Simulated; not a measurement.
The elements of this relaxed trial crystal are hidden behind letters.

```
lattice vectors (Å)
   3.5877    0.0000    0.0000
  -1.7938    3.1070    0.0000
   0.0000    0.0000   12.4948
fractional positions
X 0.0000 0.0000 0.5000
X 0.0000 0.0000 0.0000
Z 0.3333 0.6667 0.2500
Z 0.6667 0.3333 0.7500
Q 0.3333 0.6667 0.7500
Q 0.6667 0.3333 0.2500
```

The calculation used DFT PBE, scalar-relativistic, plane waves, PAW. The final run on the 6-atom cell used 420 eV, a Γ-centred 12×12×4 mesh, 0.10 eV smearing and no spin polarisation.

```
Space group                                : P6_3/mmc (No. 194)
Conventional cell                          : a = 3.588 Å, c = 12.495 Å
Volume per atom                            : 23.21 Å³
Density                                    : 5.59 g/cm³
Energy over the elements                   : −1.31 eV/atom
Gap on the 12×12×4 mesh of the 6-atom cell : 0 eV (a metal)
```

Energies are uncorrected and count from the elements' standard states at the same level.

Problem. X is an s-block element of period 4, Z is a d-block element of period 6 and Q is a p-block element of period 2. Which elements are they?

Solution. X = Ca, Z = Hf, Q = O, so the formula is CaHfO. Density times volume gives a mean mass of 5.59 × 23.21/1.6605 = 78.1 u per atom, and this set has 78.2 u. Ca is surrounded by 6 Ca at 3.59 Å, 6 Hf at 3.75 Å and 6 O at 3.75 Å; Hf has 3 O at 2.07 Å, 6 Hf at 3.59 Å and 6 Ca at 3.75 Å; O has 3 Hf at 2.07 Å, 6 O at 3.59 Å and 6 Ca at 3.75 Å. Other sets within the hints have nearly the same mass, so mass alone doesn't settle it; this one was computed.

Spin–orbit coupling, which can matter for Hf, is left out. A structure relaxed within its symmetry needn't be a true minimum. Another cell of CaHfO relaxed alike, in P4/mmm, lies 285 meV/atom lower, so this cell isn't the stable form at this level.

Wall time of the runs, where recorded: PBE single point (6 atoms), 7.9 s; PBE cell relaxation (3 runs, 3 to 6 atoms), 89 s to 15 min each. They ran on one thread of Arm Neoverse V2. Launch command: `dft run input.yaml --threads 1 --pin off --max-ram 2560MiB --backend cpu --events-out ev --progress --plain --runs-dir out`. This isn't a like-for-like benchmark. The hosts were shared with other jobs. The program was a development build.
